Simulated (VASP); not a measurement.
# CeN (Fm-3m) in VASP: a series of runs, part 2 of 2

VASP 6.6.1.

**3. Single point, PBE+U, collinear spin, typed start**

File INCAR:

```
SYSTEM = CeN
ALGO = Normal
EDIFF = 1E-6
ENCUT = 520
GGA = PE
ISIF = 2
ISMEAR = 0
ISPIN = 2
LASPH = .True.
LCHARG = .False.
LDAU = .True.
LDAUJ = 0.9 0
LDAUL = 3 -1
LDAUPRINT = 1
LDAUTYPE = 1
LDAUU = 4 0
LMAXMIX = 6
LORBIT = 11
LREAL = .False.
LWAVE = .False.
MAGMOM = 1 -1 0 0
NBANDS = 29
NELM = 150
PREC = Accurate
SIGMA = 0.05
```

File KPOINTS:

```
k-points
0
Gamma
  7 7 7
  0 0 0
```

File POSCAR:

```
CeN
1.0
    0.0000000000      2.5055025500      2.5055025500
    5.0110051000      2.5055025500      2.5055025500
    5.0110051000      5.0110051000      0.0000000000
Ce N
2 2
Direct
    0.5000000000      0.5000000000      0.0000000000
    0.5000000000      0.5000000000      0.5000000000
    0.0000000000      0.0000000000      0.0000000000
    0.0000000000      0.0000000000      0.5000000000
```

Potentials or basis: VASP PAW PBE potentials, release 64 (Ce, N).

Launch:

```console
> cat potpaw_PBE.64/Ce/POTCAR potpaw_PBE.64/N/POTCAR > POTCAR
> mpirun -np 1 vasp_std > vasp.out
```

OUTCAR:

```text
SYSTEM = CeN
   EDIFF = 1E-6
   ENCUT = 520
   GGA = PE
   ISIF = 2
   ISMEAR = 0
   ISPIN = 2
   LASPH = .True.
   LORBIT = 11
   LREAL = .False.
   NELM = 150
   PREC = Accurate

 ion  position               nearest neighbor table
   1  0.500  0.500  0.000-
   2  0.500  0.500  0.500-
   3  0.000  0.000  0.000-
   4  0.000  0.000  0.500-

  LATTYP: Found a simple tetragonal cell.
 ALAT       =     3.5433156868
 C/A-ratio  =     1.4142135624

  Lattice vectors:

 A1 = (   0.0000000000,  -2.5055025500,   2.5055025500)
 A2 = (   0.0000000000,  -2.5055025500,  -2.5055025500)
 A3 = (   5.0110051000,   0.0000000000,   0.0000000000)

Analysis of symmetry for initial positions (statically):
=====================================================================
 Subroutine PRICEL returns following result:

  LATTYP: Found a face centered cubic cell.
 ALAT       =     5.0110051000
[... 12 lines left out ...]
 Subroutine GETGRP returns: Found 16 space group operations
 (whereof 16 operations were pure point group operations)
 out of a pool of 16 trial point group operations.

The static configuration has the point symmetry D_4h.

Analysis of symmetry for dynamics (positions and initial velocities):
=====================================================================
 Subroutine PRICEL returns following result:

  LATTYP: Found a face centered cubic cell.
 ALAT       =     5.0110051000
[... 12 lines left out ...]
 Subroutine GETGRP returns: Found 16 space group operations
 (whereof 16 operations were pure point group operations)
 out of a pool of 16 trial point group operations.

The dynamic configuration has the point symmetry D_4h.

Analysis of structural, dynamic, and magnetic symmetry:
=====================================================================
[... 248 lines left out ...]
 Free energy of the ion-electron system (eV)
  ---------------------------------------------------
  ext. energy  EPLUGINS =         0.00000000
  ---------------------------------------------------
  free energy    TOTEN  =       -32.04218713 eV

  energy without entropy =      -32.03769155  energy(sigma->0) =      -32.03993934

 E-fermi :   9.2703     XC(G=0): -11.7937

 val. band max:        9.2559233073   @ k =   0.2857   0.0000   0.0000
 cond. band min:       9.2724259965   @ k =   0.0000   0.0000   0.4286
 fundamental gap:      0.0165026892
 Fermi energy:         9.2703135136

 spin component 1

 k-point     1 :       0.0000    0.0000    0.0000
  band No.  band energies     occupation
      1     -25.8774      1.00000
      2     -25.4696      1.00000
      3      -9.3669      1.00000
      4      -8.2868      1.00000
      5      -8.2868      1.00000
      6      -7.5777      1.00000
[... 1529 lines left out ...]
     28      10.3958      0.00000
     29      10.5639      0.00000

 [... further k-points ...]

------------------------ aborting loop because EDIFF is reached ----------------------------------------

  FORCE on cell =-STRESS in cart. coord.  units (eV):
  Direction    XX          YY          ZZ          XY          YZ          ZX
  --------------------------------------------------------------------------------------
  -------------------------------------------------------------------------------------
  Total        1.6982745      1.6181954      1.6181954      0.0000000     -0.0000000     -0.0000000
  in kB       43.2487860     41.2094679     41.2094679      0.0000000     -0.0000000     -0.0000000
  external PRESSURE =      41.8892406 kB  Pullay stress =       0.0000000 kB

 VOLUME and BASIS-vectors are now :
 -----------------------------------------------------------------------------
  energy-cutoff  :      520.00
  volume of cell :       62.91
      direct lattice vectors                 reciprocal lattice vectors
     0.000000000  2.505502550  2.505502550    -0.199560763  0.199560763  0.199560763
     5.011005100  2.505502550  2.505502550     0.199560763 -0.199560763  0.199560763
     5.011005100  5.011005100  0.000000000     0.000000000  0.199560763 -0.199560763

 POSITION                                       TOTAL-FORCE (eV/Angst)
 -----------------------------------------------------------------------------------
      2.50550      2.50550      2.50550         0.000000      0.000000      0.000000
      5.01101      5.01101      2.50550        -0.000000      0.000000      0.000000
      0.00000      0.00000      0.00000        -0.000000     -0.000000     -0.000000
      2.50550      2.50550      0.00000        -0.000000     -0.000000     -0.000000
 -----------------------------------------------------------------------------------
    total drift:                                0.000000      0.000000      0.000000

  FREE ENERGIE OF THE ION-ELECTRON SYSTEM (eV)
  ---------------------------------------------------
  free  energy   TOTEN  =       -32.0421871276 eV

  energy  without entropy=      -32.0376915499  energy(sigma->0) =      -32.03993934

 total charge

# of ion       s       p       d       f       tot
--------------------------------------------------
    1        2.025   5.768   1.086   0.784   9.663
    2        2.025   5.768   1.086   0.784   9.663
    3        1.268   2.376   0.000   0.000   3.644
    4        1.268   2.376   0.000   0.000   3.644
--------------------------------------------------
tot          6.585  16.288   2.173   1.568  26.614

 magnetization (x)

# of ion       s       p       d       f       tot
--------------------------------------------------
    1       -0.000  -0.000  -0.000   0.000  -0.000
    2        0.000   0.000   0.000  -0.000   0.000
    3        0.000   0.000   0.000   0.000   0.000
    4       -0.000  -0.000   0.000   0.000  -0.000
--------------------------------------------------
tot          0.000   0.000   0.000   0.000   0.000
```

OSZICAR:

```text
N       E                     dE             d eps       ncg     rms          rms(c)
DAV:   1     0.351689617628E+03    0.35169E+03   -0.13575E+04  4688   0.149E+03
DAV:   2     0.292847619010E+02   -0.32240E+03   -0.29016E+03  5562   0.292E+02
DAV:   3    -0.365408965611E+02   -0.65826E+02   -0.62249E+02  6938   0.141E+02
DAV:   4    -0.401688439633E+02   -0.36279E+01   -0.35830E+01  7824   0.333E+01
[... 23 lines left out ...]
DAV:  28    -0.320422224517E+02    0.96418E-04   -0.80156E-05  7610   0.576E-02    0.171E-01
DAV:  29    -0.320421904443E+02    0.32007E-04   -0.43868E-05  7992   0.408E-02    0.664E-02
DAV:  30    -0.320421871029E+02    0.33414E-05   -0.15936E-05  8032   0.226E-02    0.215E-02
DAV:  31    -0.320421871276E+02   -0.24688E-07   -0.84751E-07  3115   0.703E-03
   1 F= -.32042187E+02 E0= -.32039939E+02  d E =-.449558E-02  mag=    -0.0000
```

stdout:

```text
POSCAR found type information on POSCAR CeN
 POSCAR found :  2 types and       4 ions
 scaLAPACK will be used
 LDA part: xc-table for (Slater+PW92), standard interpolation
 POSCAR, INCAR and KPOINTS ok, starting setup
 FFT: planning ... GRIDC
 FFT: planning ... GRID_SOFT
 FFT: planning ... GRID
 WAVECAR not read
 entering main loop
```

Run time: 9.9 min. Hardware: 1 thread of Intel Xeon Platinum 8259CL at 2.50GHz (Skylake/Cascade Lake), shared host; peak memory 0.37 GiB.

Results:

```
Free energy                                           : -32.0422 eV
Pressure                                              : 4.2 GPa
Band gap on the k mesh                                : none (metal or under the smearing width)
Net moment                                            : 0.00 μB per cell
Valence electrons inside the program's atomic spheres : Ce 9.66; N 3.64
```

Stress tensor (GPa, compression positive):
```
4.32 0.00 0.00
0.00 4.12 0.00
0.00 0.00 4.12
```

Levels at points of the mesh, in eV from the Fermi level:
Spin up:
```tsv
k point	band 15	band 16	band 17	band 18	band 19	band 20
(0.00, 0.00, 0.00)	-1.69	-1.69	-1.18	0.01	0.66	0.68
```
Spin down:
```csv
k point,band 14,band 15,band 16,band 17,band 18,band 19,band 20,band 21
"(0.00, 0.00, 0.00)",-1.77,-1.69,-1.69,-1.18,0.01,0.66,0.68,0.79
```

Eigenvalues of the final occupation matrices:
| site | spin | trace | eigenvalues |
| --- | --- | --- | --- |
| site 1 f | 1 | 0.40 | 0.02 0.02 0.02 0.07 0.07 0.07 0.13 |
| site 1 f | 2 | 0.40 | 0.02 0.02 0.02 0.07 0.07 0.07 0.13 |
| site 2 f | 1 | 0.40 | 0.02 0.02 0.02 0.07 0.07 0.07 0.13 |
| site 2 f | 2 | 0.40 | 0.02 0.02 0.02 0.07 0.07 0.07 0.13 |

Caveat: the magnetic or orbital state may not be the lowest; spin-orbit coupling is left out, which moves the levels of the heavy elements. The state reached can hang on the start; a lower one may exist.
